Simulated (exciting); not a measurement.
PtS: single point with PBE

The system is PtS.

```
CELL_PARAMETERS angstrom
3.52876 0.00000 0.00000
-1.76438 3.05600 0.00000
0.00000 0.00000 3.44390
ATOMIC_POSITIONS crystal
Pt 0.00000 0.00000 0.00000
S 0.66667 0.33333 0.50000
```

The cell comes from a database or a generator and needn't be the stable form of this composition.

| Property | Result |
| --- | --- |
| Program | exciting sodium |
| Task | single point |
| Functional | PBE |
| Potentials or basis | all-electron LAPW+lo, shipped species files, valence relativity iora* |
| rgkmax | 7.5 |
| k mesh | 9 × 9 × 8 |
| Occupations | fermi-dirac, width 0.05 eV |
| Spin | no spin polarisation |
| gmaxvr (cutoff of density and potential) | 14 1/bohr |
| lmaxapw (and lmaxmat) | 10 |
| lmaxvr | 8 |
| nempty | 14 |
| Valence relativity | iora* |
| epsengy | 1e-05 Ha |
| epspot | 1e-05 Ha |
| maxscl | 60 |
| Muffin-tin radii | Pt 2.3, S 1.9 bohr |

- Band gap on the k mesh: none (metal or under the smearing width)
- All electrons inside the program's atomic spheres: Pt 75.65; S 13.40 (radii Pt 2.3, S 1.9 bohr)

Levels at points of the mesh, in eV from the Fermi level:
| k point | band 16 | band 17 | band 18 | band 19 | band 20 | band 21 |
| --- | --- | --- | --- | --- | --- | --- |
| (0.00, 0.00, 0.00) | -2.00 | -2.00 | 0.42 | 0.45 | 0.45 | 7.63 |
| (0.00, 0.00, 0.50) | -2.70 | -1.46 | 0.22 | 0.22 | 5.40 | 5.55 |

Wall time 3.8 min on 1 thread of Arm Neoverse V1 (shared host), peak memory 0.13 GiB.

Caveat: the log's total energy holds no entropy term; the free energy is that total less TS from the occupations. The run has no spin-orbit coupling, so splittings on Pt are missing.
